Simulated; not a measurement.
Method: DFT PBE, scalar-relativistic, plane waves, PAW. Settings: cutoff 420 eV, Γ-centred meshes spaced at most about 0.3 Å⁻¹, and about 0.25 Å⁻¹ or finer for metals (2π included), Gaussian smearing. No spin polarisation in the final relaxations.

All energies are static (0 K, no zero-point motion). All come from trial cells, and lower structures may exist.

Question: Order these relaxed structures of Ga2GeSe3 by energy, lowest first, with the energy over the lowest of them.
A.

Space group P6/mmm (No. 191). a = 7.056 Å, b = 7.056 Å, c = 3.403 Å, α = 90.00°, β = 90.00°, γ = 120.00°
```csv
atom,site,symmetry,x,y,z
Ga,2d,-6m2,0.6667,0.3333,0.5000
Ge,1b,6/mmm,0.0000,0.0000,0.5000
Se,3f,mmm,0.5000,0.0000,0.0000
```

B.

Space group I4mm (No. 107). a = 5.528 Å, b = 5.528 Å, c = 10.273 Å, α = 90.00°, β = 90.00°, γ = 90.00°
```tsv
atom	site	symmetry	x	y	z
Ga	4b	2mm.	0.0000	0.5000	0.4916
Ge	2a	4mm	0.0000	0.0000	0.4810
Se	2a	4mm	0.0000	0.0000	0.2319
Se	4b	2mm.	0.5000	0.0000	0.2409
```

C.

Space group P-4m2 (No. 115). a = 3.827 Å, b = 3.827 Å, c = 10.395 Å, α = 90.00°, β = 90.00°, γ = 90.00°
```csv
atom,site,symmetry,x,y,z
Ga,2g,2mm.,0.5000,0.0000,0.3902
Ge,1a,-4m2,0.0000,0.0000,0.0000
Se,2g,2mm.,0.5000,0.0000,0.6458
Se,1b,-4m2,0.5000,0.5000,0.0000
```

Answer: C (0 meV/atom), B (268 meV/atom), A (358 meV/atom). Forms: C P-4m2; B I4mm; A P6/mmm. Counting Ge or Se atoms around Ga (for each partner element, those within 1.25 times its shortest distance or 1.15 times the sum of covalent radii, where it is the nearest in units of that sum or under 1.3): C has Ga 5; B has Ga 4; A has Ga 6.

No dispersion correction is applied, so the spacing and binding between layers, chains or molecules are poorly described (P-4m2), and this can change margins and order among such cells. Cells relaxed within their symmetry can be saddle points. Some candidate types were left out of the draw beforehand, so a known form may be missing.

Timing: 3 of the runs behind this (PBE cell relaxation; inputs of 6 atoms) took 2.5 to 16 min of wall time each, on one thread of Intel Xeon at 2.5 GHz (Skylake/Cascade Lake). Launch command: `dft run input.yaml --threads 1 --pin off --max-ram 2560MiB --backend cpu --events-out ev --progress --plain --runs-dir out`. The hosts were shared, so the times are rough. The program was a development build.
